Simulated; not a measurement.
Computed with DFT PBE, scalar-relativistic, plane waves, PAW. Cutoff 420 eV, Γ-centred meshes of about 0.25 Å⁻¹ or finer for metals and 0.3 Å⁻¹ for insulators (2π included), Gaussian smearing. No spin polarisation.

These are static total energies at zero pressure.

Two forms of SnGe2N2 were relaxed alike.

A.

```xyz
5
Lattice="1.5511 0.8955 8.9751 -1.5511 0.8955 8.9751 0.0000 -1.7911 8.9751" Properties=species:S:1:pos:R:3 pbc="T T T"
Sn    0.0000    0.0000    0.0000
Ge    0.0000    0.0000    5.6745
Ge    0.0000    0.0000   21.2510
N     0.0000    0.0000   15.4949
N     0.0000    0.0000   11.4305
```

B.

```xyz
5
Lattice="1.8276 1.0551 6.9196 -1.8276 1.0551 6.9196 0.0000 -2.1103 6.9196" Properties=species:S:1:pos:R:3 pbc="T T T"
Sn    0.0000    0.0000   10.3793
Ge    0.0000    0.0000    6.3770
Ge    0.0000    0.0000   14.3817
N     0.0000    0.0000    4.4808
N     0.0000    0.0000   16.2779
```

Question: Which form is favoured at zero pressure, and by what margin per atom?

Answer: A is lower, by 59 meV/atom. A has space group R-3m (No. 166), 15.0 Å³/atom and no gap on its mesh; B has space group R-3m (No. 166), 16.0 Å³/atom and no gap. Counting N atoms around Ge and Sn (those within 1.25 times the shortest such distance or 1.15 times the sum of covalent radii, 1.27 where that leaves under three; the shortest distance is added where it exceeds 1.18 times the sum of covalent radii), A has Sn 6 from 3.0 Å, Ge 3 and B has Sn 6, Ge 1. B holds Ge–Ge nets (shortest 2.37 Å); in A the shortest Ge–Ge distance is 2.97 Å. The denser one is the lower, and pressure would at first widen the difference. Even the lower one lies +0.32 eV/atom against the reference forms of the elements (uncorrected), so neither is stable at this level. In A, Sn is surrounded by 6 N at 3.04 Å and 6 Sn at 3.10 Å; Ge is surrounded by 3 N at 1.98 Å; around N lie 3 Ge at 1.98 Å and 3 Sn at 3.04 Å. In B, Sn is surrounded by 6 N at 2.34 Å; Ge is surrounded by 1 N at 1.90 Å and 3 Ge at 2.37 Å; N has 1 Ge at 1.90 Å and 3 Sn at 2.34 Å. Both come from trial cells of a structure search, whose lowest cell (P-6m2, 21.6 Å³/atom) lies 71 meV/atom below the lower of the two.

Weakly bound directions are ill-defined at this level, which has no dispersion term (R-3m at 15.0 Å³/atom), and this can change margins and order among such cells. Cells relaxed within their symmetry can be saddle points. Some candidate types were left out of the draw beforehand, so a known form may be missing.

Run times: 3 of the runs behind this (PBE cell relaxation; inputs of 5 atoms) needed 54 s to 2.9 min of wall time each, on one thread of Arm Neoverse V1. Launch command: `dft run input.yaml --threads 1 --pin off --max-ram 2560MiB --backend cpu --events-out ev --progress --plain --runs-dir out`. The hosts were shared with other jobs. The program was a development build.
